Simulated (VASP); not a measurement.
## TlCl: single point with PBEsol

The system is TlCl.

```
Tl Cl
1.0
     4.40623    0.00000    0.00000
    -2.20312    3.81591    0.00000
     0.00000    0.00000    7.88274
Tl Cl
2 2
Cartesian
  0.0000 0.0000 0.0000
  0.0000 0.0000 3.9414
  0.0000 2.5439 1.9707
  2.2031 1.2720 5.9121
```

The cell was built by a generator and needn't be a form met in nature.

```json
{
  "Program": "VASP 6.6.1",
  "Task": "single point",
  "Functional": "PBEsol",
  "Potentials or basis": "VASP PAW PBE potentials, release 64 (Tl_d, Cl)",
  "Cutoff": "520 eV",
  "k mesh": "6 × 6 × 2",
  "Occupations": "gaussian, width 0.01 eV",
  "Spin": "no spin polarisation",
  "Dipole correction": "no",
  "Further INCAR settings": "ALGO = Fast; EDIFF = 1e-07; NBANDS = 28"
}
```

The pressure is -1.1 GPa. The band gap on the k mesh is 1.98 eV, direct.

Stress tensor (GPa, compression positive):
```
-0.96  0.00  0.00
 0.00 -0.96  0.00
 0.00  0.00 -1.24
```

Levels at points of the mesh, in eV from the valence-band top:
```tsv
k point	band 16	band 17	band 18	band 19	band 20	band 21	band 22	band 23	band 24	band 25
(0.00, 0.00, 0.00)	-1.93	-1.93	-1.75	-1.75	0.00	1.98	5.37	5.37	6.08	6.08
(0.50, 0.00, 0.00)	-2.87	-2.36	-1.82	-1.52	-0.66	2.14	3.96	4.30	4.57	6.02
(0.00, 0.00, 0.50)	-1.84	-1.84	-1.84	-1.24	-1.24	4.01	4.01	5.62	5.62	5.62
(0.50, 0.00, 0.50)	-2.36	-2.10	-2.10	-1.54	-1.54	3.43	3.43	4.63	4.63	5.27
```

Run time: 64 s on 1 thread of Intel(R) Xeon(R) Platinum 8488C (Sapphire Rapids), with other jobs on the host, peak memory 0.28 GiB.

Caveat: the PAW data sets were made with another functional, which shifts forces and pressure a little; spin-orbit coupling is left out, which as a rule narrows the gap of such compounds by several tenths of an eV. A k mesh can miss the band edges.
